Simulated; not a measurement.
Computed with DFT PBE, scalar-relativistic, plane waves, PAW. Settings: cutoff 420 eV, Γ-centred meshes spaced at most about 0.3 Å⁻¹, and about 0.25 Å⁻¹ or finer for metals (2π included), Gaussian smearing. No spin polarisation.

These are static total energies at zero pressure.

Question: Order these relaxed structures of MoW by energy, lowest first, with the energy over the lowest of them.
A.

Space group Cmmm (No. 65). a = 3.173 Å, b = 4.488 Å, c = 4.486 Å, α = 90.00°, β = 90.00°, γ = 90.00°
```
atom  site  symmetry       x       y       z
  Mo    2a       mmm  0.0000  0.0000  0.0000
   W    2c       mmm  0.5000  0.0000  0.5000
```

B.

Space group P6_3mc (No. 186). a = 2.766 Å, b = 2.766 Å, c = 10.109 Å, α = 90.00°, β = 90.00°, γ = 120.00°
```json
{"atom": "Mo", "site": "2b", "symmetry": "3m.", "x": "0.6667", "y": "0.3333", "z": "0.5572"}
{"atom": "W", "site": "2b", "symmetry": "3m.", "x": "0.6667", "y": "0.3333", "z": "0.8187"}
```

Answer: A (0 meV/atom), B (823 meV/atom). Counting all near atoms (those within 1.25 times the shortest distance at each site; a plus sign parts nearer from farther groups): A has Mo 8+6, W 8+6; B has Mo 10, W 10. Origin: A, reached from a Materials Project cell; B, invented. Shaken at random and relaxed again, A came back. The lowest form computed isn't among them: it has the caesium chloride type, space group Pm-3m (No. 221), 16.0 Å³/atom and lies 6 meV/atom below the best shown.

These runs have no spin–orbit coupling, which can matter for W. Cells without such a test can be saddle points. Some candidate types were left out of the draw beforehand, so a known form may be missing.
